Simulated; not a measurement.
**Polymorphs of Sn2Bi2Te**

Computed with DFT PBE, scalar-relativistic, plane waves, PAW. Settings: cutoff 420 eV, Γ-centred meshes spaced at most about 0.3 Å⁻¹, and about 0.25 Å⁻¹ or finer for metals (2π included), Gaussian smearing. No spin polarisation.

Energies over the elements count from the elements' standard structures at the same level, with no fitted energy shifts. The references include grey tin.

All energies are static (0 K, no zero-point motion). The comparison covers the computed candidates alone. These runs have no spin–orbit coupling, which can matter for Bi and Te. The reference form of Te is held partly by dispersion forces, which this level lacks.

Invented guesses were relaxed alike, and ends that match in structure were merged. ΔE counts from the first row. Coordination counts Bi or Sn atoms around Te (for each partner element, those within 1.25 times its shortest distance or 1.15 times the sum of covalent radii, where it is the nearest in units of that sum or under 1.3; the shortest distance is added where it exceeds 1.18 times the sum of covalent radii). The ends were matched against large subsets of the Crystallography Open Database and the Materials Project, so a missing match doesn't prove that a structure is unreported.

| # | reached from | type and space group | atoms | Å³/atom | coordination | ΔE (meV/atom) | gap on mesh (eV) | in databases | checks |
| --- | --- | --- | --- | --- | --- | --- | --- | --- | --- |
| 1 | TbAl2Ge2 type (P-3m1) | P-3m1 (No. 164) | 5 | 33.0 | Te 6 | 0 | 0.00 | no match | phonons real on a 2×2×1 q mesh, imaginary between its points (to 35i cm⁻¹, which can come from the interpolation) |
| 2 | random cell | P6mm (No. 183) | 5 | 34.6 | Te 6 | 59 | 0.00 | no match | - |
| 3 | CaNi2As2 type (I4/mmm) | I4/mmm (No. 139) | 5 | 31.7 | Te 8 from 3.5 Å | 77 | 0.00 | no match | - |
| 4 | random cell | P6/mmm (No. 191) | 5 | 46.3 | Te 2 | 291 | 0.00 | no match | - |

The lowest: Space group P-3m1 (No. 164), trigonal, a = 4.362 Å, c = 10.015 Å. Around Sn lie 3 Te at 3.19 Å and 3 Bi at 3.22 Å; Bi is surrounded by 3 Sn at 3.22 Å and 3 Bi at 3.26 Å; Te has 6 Sn at 3.19 Å. Its energy over the elements is 0.00 eV/atom. The formation energy is too near zero to say whether this cell lies below the elements. An observed structure of this formula, if there is one, may be missing.

Space group P-3m1 (No. 164). a = 4.362 Å, b = 4.362 Å, c = 10.015 Å, α = 90.00°, β = 90.00°, γ = 120.00°
```tsv
atom	site	symmetry	x	y	z
Sn	2d	3m.	0.3333	0.6667	0.1956
Bi	2d	3m.	0.3333	0.6667	0.6034
Te	1a	-3m.	0.0000	0.0000	0.0000
```

The second: Space group P6mm (No. 183), hexagonal, a = 5.576 Å, c = 6.416 Å. Sn is surrounded by 2 Bi at 3.16–3.26 Å, 3 Sn at 3.22 Å and 3 Te at 3.23 Å; Bi is surrounded by 2 Sn at 3.16–3.26 Å and 3 Bi at 3.22 Å; around Te lie 6 Sn at 3.23 Å. Counting Bi or Sn atoms around Te, the first and the second both have Te 6. Shaken at random and relaxed again, row 1 came back. Cells without such a test can be saddle points.

```cif
data_structure
_symmetry_space_group_name_H-M 'P6mm'
_symmetry_Int_Tables_number 183
_cell_length_a 5.5763
_cell_length_b 5.5763
_cell_length_c 6.4157
_cell_angle_alpha 90.000
_cell_angle_beta 90.000
_cell_angle_gamma 120.000
_cell_volume 172.77
loop_
_atom_site_label
_atom_site_type_symbol
_atom_site_symmetry_multiplicity
_atom_site_Wyckoff_symbol
_atom_site_fract_x
_atom_site_fract_y
_atom_site_fract_z
_atom_site_occupancy
Sn1 Sn 2 b 0.33333 0.66667 0.06945 1
Bi1 Bi 2 b 0.33333 0.66667 0.57748 1
Te1 Te 1 a 0.00000 0.00000 0.10956 1
```

Some structure types and database cells were kept out of the candidates from the start, so a known form may be missing.
